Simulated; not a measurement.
# YbCdNi4: reading a single point

```
CELL_PARAMETERS angstrom
0.00000 3.47092 3.47092
3.47092 0.00000 3.47092
3.47092 3.47092 0.00000
ATOMIC_POSITIONS crystal
Ni 0.37413 0.37413 0.37413
Ni 0.87761 0.37413 0.37413
Ni 0.37413 0.37413 0.87761
Ni 0.37413 0.87761 0.37413
Cd 0.00000 0.00000 0.00000
Yb 0.75000 0.75000 0.75000
```

Method: PBE, collinear spin; PAW, plane waves to 420 eV, 6×6×6 Γ-centred mesh, fermi-dirac occupations (width 0.1 eV), atoms fixed.

No atom carries over 0.3 μB, and the net moment is 0.20 μB a cell; the state need not be the lowest.

Task: What happens at the Fermi level?

Result: It is a metal, with about 7.4 states/eV a cell as the mean within 0.25 eV of the Fermi level, mostly Ni d (70 %) and Yb f (17 %).

Task: What does the stress say?

Result: The pressure is 4.8 GPa (compression positive), so with the atoms held at these fractions the cell would first expand.

Task: Is it stable against the elements?

Result: -0.23 eV an atom against the elements' usual phases (free molecules for gases, crystals otherwise, with no correction for O₂ or N₂), so it is bound against them; other compounds may still compete. Relaxing would lower it.

Task: What do density and ELF say about some of the short contacts?

Result: Ni–Ni at 2.44 Å: least valence density 0.36 e/Å³ and ELF 0.27 there. Cd–Ni at 2.88 Å: least valence density 0.21 e/Å³ and ELF 0.23 there. Yb–Ni at 2.88 Å: least valence density 0.19 e/Å³ and ELF 0.14 there. These are pseudo-fields; inside the PAW spheres they differ from the all-electron ones.

Origin: a known structure type with other elements, at an estimated volume, so it need not be a known compound. Caveats: f levels without a U or exact exchange are poorly placed.

Timing: the run behind this (6 atoms in its input) took 1.9 min of wall time on one thread (processor not recorded). The command was `dft run input.yaml --threads 1 --pin off --max-ram 2560MiB --backend cpu --events-out ev --progress --plain --runs-dir out`. The program was a development build.
